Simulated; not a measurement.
# Two states of EuCl2

```yaml
crystal:
  lattice:
    - [3.41334, 3.41334, 0.00000]
    - [-3.41334, 3.41334, 0.00000]
    - [0.00000, 0.00000, 6.82667]
  atoms:
    - { symbol: Eu, position: [0.00000, 0.00000, 0.00000] }
    - { symbol: Eu, position: [0.50000, 0.50000, 0.50000] }
    - { symbol: Cl, position: [0.50000, 0.00000, 0.25000] }
    - { symbol: Cl, position: [0.00000, 0.50000, 0.75000] }
    - { symbol: Cl, position: [0.50000, 0.00000, 0.75000] }
    - { symbol: Cl, position: [0.00000, 0.50000, 0.25000] }
```

The numbers come from plane-wave PAW DFT: LDA, 420 eV, 4×4×3 (shifted by 0, 0, 0.5 steps) k points, gaussian occupations (width 0.0246 eV). Nothing was relaxed.

State A: Eu1 up, Eu2 down (collinear spin). State B: Eu1 up, Eu2 up (collinear spin).

Task: Compare the two self-consistent states.

Result: They are level within 1 meV an atom.

```csv
state,free energy (meV/atom),largest moment in a small sphere (μB),net moment (μB/cell),gap on mesh (eV),pressure (GPa),largest force (eV/Å)
A,0.8,6.84,0.00,0.94,-2.1,0.00
B,0.0,6.85,14.00,0.82,-2.1,0.00
```

Origin: a known structure type with other elements, at an estimated volume, so it need not be a known compound. Caveats: an odd or shifted mesh can miss the band edges, so this level's true gap may be smaller; f shells without a U or exact exchange are poorly placed.

Of two timed runs behind this (inputs of 6 atoms), the shorter needed 45 s of wall time and the longer 57 s, on one thread (processor not recorded). The program was a development build.
